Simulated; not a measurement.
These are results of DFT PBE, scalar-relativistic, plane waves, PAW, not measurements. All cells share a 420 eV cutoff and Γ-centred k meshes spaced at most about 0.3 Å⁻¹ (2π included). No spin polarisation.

Temperature and zero-point effects are left out.

Two relaxed structures of GaAgC₄N₄:

1.

```
CELL_PARAMETERS angstrom
6.03390 0.00000 0.00000
0.00000 6.03390 0.00000
0.00000 0.00000 6.03390
ATOMIC_POSITIONS crystal
Ga 0.50000 0.50000 0.50000
Ag 0.00000 0.00000 0.00000
C 0.20753 0.20753 0.20753
C 0.20753 0.79247 0.79247
C 0.79247 0.20753 0.79247
C 0.79247 0.79247 0.20753
N 0.31964 0.31964 0.31964
N 0.31964 0.68036 0.68036
N 0.68036 0.31964 0.68036
N 0.68036 0.68036 0.31964
```

2.

```
CELL_PARAMETERS angstrom
3.88435 -4.05299 0.00000
3.88435 4.05299 0.00000
0.00000 0.00000 7.73682
ATOMIC_POSITIONS crystal
Ga 0.50000 0.50000 0.50000
Ag 0.00000 0.00000 0.00000
C 0.21570 0.21570 0.78393
C 0.78430 0.78430 0.21607
C 0.21570 0.21570 0.21607
C 0.78430 0.78430 0.78393
N 0.32307 0.32307 0.67697
N 0.67693 0.67693 0.32303
N 0.32307 0.32307 0.32303
N 0.67693 0.67693 0.67697
```

Question: Which form is favoured at zero pressure, and by what margin per atom?

Answer: Cell 1 is lower, by 261 meV/atom. Cell 1 has space group P-43m (No. 215), 22.0 Å³/atom and a gap of 4.30 eV on its mesh; cell 2 has space group Cmmm (No. 65), 24.4 Å³/atom and a gap of 0.70 eV. The shortest distance is 1.17 Å (C–N) in cell 1 and 1.17 Å (C–N) in cell 2. Even the lower one lies +0.40 eV/atom against the reference forms of the elements (uncorrected), so neither is stable at this level. In cell 1, Ga is surrounded by 4 N at 1.88 Å; around Ag lie 4 C at 2.17 Å; around C lie 1 N at 1.17 Å and 1 Ag at 2.17 Å; N has 1 C at 1.17 Å and 1 Ga at 1.88 Å. In cell 2, around Ga lie 4 N at 1.94 Å; around Ag lie 4 C at 2.37 Å; C has 1 N at 1.17 Å and 1 Ag at 2.37 Å; around N lie 1 C at 1.17 Å and 1 Ga at 1.94 Å. Both come from invented guesses.

No dispersion correction is applied, so the spacing and binding between layers, chains or molecules are poorly described (Cmmm), and this can change margins and order among such cells. Kohn–Sham gaps at this level usually fall short of measured ones. Cells relaxed within their symmetry can be saddle points.
